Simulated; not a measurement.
What DFT gives for LiCa₄B₃N₆

```
B N Li Ca
1.0
    -3.58154    3.58154    3.58154
     3.58154   -3.58154    3.58154
     3.58154    3.58154   -3.58154
B N Li Ca
3 6 1 4
Direct
  0.00000 0.50000 0.50000
  0.50000 0.00000 0.50000
  0.50000 0.50000 0.00000
  0.00000 0.31790 0.31790
  0.31790 0.00000 0.31790
  0.00000 0.68210 0.68210
  0.68210 0.00000 0.68210
  0.31790 0.31790 0.00000
  0.68210 0.68210 0.00000
  0.00000 0.00000 0.00000
  0.50000 0.50000 0.50000
  0.50000 0.00000 0.00000
  0.00000 0.00000 0.50000
  0.00000 0.50000 0.00000
```

The numbers come from plane-wave PAW DFT: PBE, no spin polarisation, 420 eV, 5×5×5 Γ-centred k points, fermi-dirac occupations (width 0.1 eV). Nothing was relaxed.

**Question.** Is it stable against the elements?

**Answer.** -1.12 eV an atom against the elements' usual phases (free molecules for gases, crystals otherwise, with no correction for O₂ or N₂), so it is bound against them; other compounds may still compete. Relaxing would lower it.

**Question.** Is the cell too large or too small?

**Answer.** The pressure is 3.0 GPa (compression positive), so with the atoms held at these fractions the cell would first expand; the forces are large, so a full relaxation may end otherwise.

**Question.** Which atom feels the largest force, and which way?

**Answer.** The largest is on N4 (and as large on other atoms): 2.48 eV/Å, components (-2.48, 0.00, 0.00). It makes 180° with the line to a nearest neighbour, B1 at 1.30 Å, pointing away from it.

**Question.** What is the band gap?

**Answer.** The gap is 2.22 eV, indirect (the least direct gap found is 2.98 eV).

Origin: a known structure type with other elements, at an estimated volume, so it need not be a known compound. Caveats: atoms or cell far from equilibrium.

Run time, from a saved density: 100 s on 1 thread of Arm Neoverse V2 (shared host), peak memory 0.62 GiB. The time holds forces, stress, Bader, DOS, bands, ELF.
